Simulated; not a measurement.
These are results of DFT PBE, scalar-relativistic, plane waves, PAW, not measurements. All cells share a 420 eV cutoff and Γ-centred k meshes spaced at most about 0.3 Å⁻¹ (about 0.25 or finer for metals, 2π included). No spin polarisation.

Temperature and zero-point effects are left out.

Compare these two cells of Cd2SnO3, each relaxed at this level.

A.

Space group Cmmm (No. 65). a = 4.894 Å, b = 10.781 Å, c = 3.651 Å, α = 90.00°, β = 90.00°, γ = 90.00°
```json
{"atom": "Cd", "site": "4j", "symmetry": "m2m", "x": "0.0000", "y": "0.3513", "z": "0.5000"}
{"atom": "Sn", "site": "2a", "symmetry": "mmm", "x": "0.0000", "y": "0.0000", "z": "0.0000"}
{"atom": "O", "site": "4j", "symmetry": "m2m", "x": "0.5000", "y": "0.3527", "z": "0.5000"}
{"atom": "O", "site": "2b", "symmetry": "mmm", "x": "0.5000", "y": "0.0000", "z": "0.0000"}
```

B.

Space group P4mm (No. 99). a = 3.295 Å, b = 3.295 Å, c = 8.341 Å, α = 90.00°, β = 90.00°, γ = 90.00°
```json
{"atom": "Cd", "site": "1a", "symmetry": "4mm", "x": "0.0000", "y": "0.0000", "z": "0.9060"}
{"atom": "Cd", "site": "1b", "symmetry": "4mm", "x": "0.5000", "y": "0.5000", "z": "0.5708"}
{"atom": "Sn", "site": "1b", "symmetry": "4mm", "x": "0.5000", "y": "0.5000", "z": "0.2232"}
{"atom": "O", "site": "1a", "symmetry": "4mm", "x": "0.0000", "y": "0.0000", "z": "0.6411"}
{"atom": "O", "site": "1a", "symmetry": "4mm", "x": "0.0000", "y": "0.0000", "z": "0.1863"}
{"atom": "O", "site": "1b", "symmetry": "4mm", "x": "0.5000", "y": "0.5000", "z": "0.9725"}
```

Question: Which is lower in energy, and by how much?

Answer: B is lower, by 145 meV/atom. A has space group Cmmm (No. 65), 16.1 Å³/atom and no gap on its mesh; B has space group P4mm (No. 99), 15.1 Å³/atom and no gap. Counting O atoms around Cd and Sn (those within 1.25 times the shortest such distance or 1.15 times the sum of covalent radii; a plus sign parts nearer from farther groups; the shortest distance is added where it is long for a bond; a slash parts the counts of unlike sites), A has Cd 1+4, Sn 6 from 2.4 Å and B has Cd 4/6, Sn 1+4. The denser one is the lower, and pressure would at first widen the difference. In A, Cd is surrounded by 1 O at 2.20 Å and 4 O at 2.43–2.45 Å; around Sn lie 6 O at 2.42–2.45 Å; O on a site of symmetry m2m is surrounded by 1 Cd at 2.20 Å, 2 Sn at 2.42 Å and 2 Cd at 2.45 Å; 1 more site not described. In B, Cd on its first site has 6 O at 2.21–2.40 Å; Sn has 1 O at 2.09 Å, 4 O at 2.35 Å and 1 Cd at 2.90 Å; around O on its first site lie 1 Cd at 2.21 Å and 4 Cd at 2.40 Å; 3 more sites not described. Both come from invented guesses.

The zero gap of Cmmm may come from the functional, which often closes small gaps. Cells relaxed within their symmetry can be saddle points.
